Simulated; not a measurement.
Level of theory: DFT PBE, scalar-relativistic, plane waves, PAW, and for the lanthanide a 4f-in-core norm-conserving potential. All cells share a 660 eV cutoff and Γ-centred k meshes spaced at most about 0.3 Å⁻¹ (about 0.25 or finer for metals, 2π included). No spin polarisation.

Temperature and zero-point effects are left out.

Two relaxed structures of PrZn:

A.

```xyz
2
Lattice="0.0000 3.0988 3.0988 3.0988 0.0000 3.0988 3.0988 3.0988 0.0000" Properties=species:S:1:pos:R:3 pbc="T T T"
Pr    0.0000    0.0000    0.0000
Zn    3.0988    3.0988    3.0988
```

B.

```xyz
2
Lattice="3.7051 0.0000 0.0000 0.0000 3.7051 0.0000 0.0000 0.0000 3.7051" Properties=species:S:1:pos:R:3 pbc="T T T"
Pr    0.0000    0.0000    0.0000
Zn    1.8525    1.8525    1.8525
```

Question: Which is lower in energy, and by how much?

Answer: B is lower, by 0.31 eV/atom. A has the rock salt type, space group Fm-3m (No. 225), 29.8 Å³/atom and no gap on its mesh; B has the caesium chloride type, space group Pm-3m (No. 221), 25.4 Å³/atom and no gap. Counting all near atoms (those within 1.25 times the shortest distance at each site; a plus sign parts nearer from farther groups), A has Pr 6, Zn 6 and B has Pr 8+6, Zn 8+6. The denser one is the lower, and pressure would at first widen the difference. In A, Pr has 6 Zn at 3.10 Å and 12 Pr at 4.38 Å; Zn has 6 Pr at 3.10 Å. In B, around Pr lie 8 Zn at 3.21 Å and 6 Pr at 3.71 Å; Zn is surrounded by 8 Pr at 3.21 Å and 6 Zn at 3.71 Å. Origin: A, invented; B, invented, matching a COD cell. Shaken at random and relaxed again, B came back. Checks on B: no imaginary mode at Γ (other wave vectors untested).

Cells without such a test can be saddle points.

The lanthanide is trivalent by construction, without f bands, f moments or other valences.
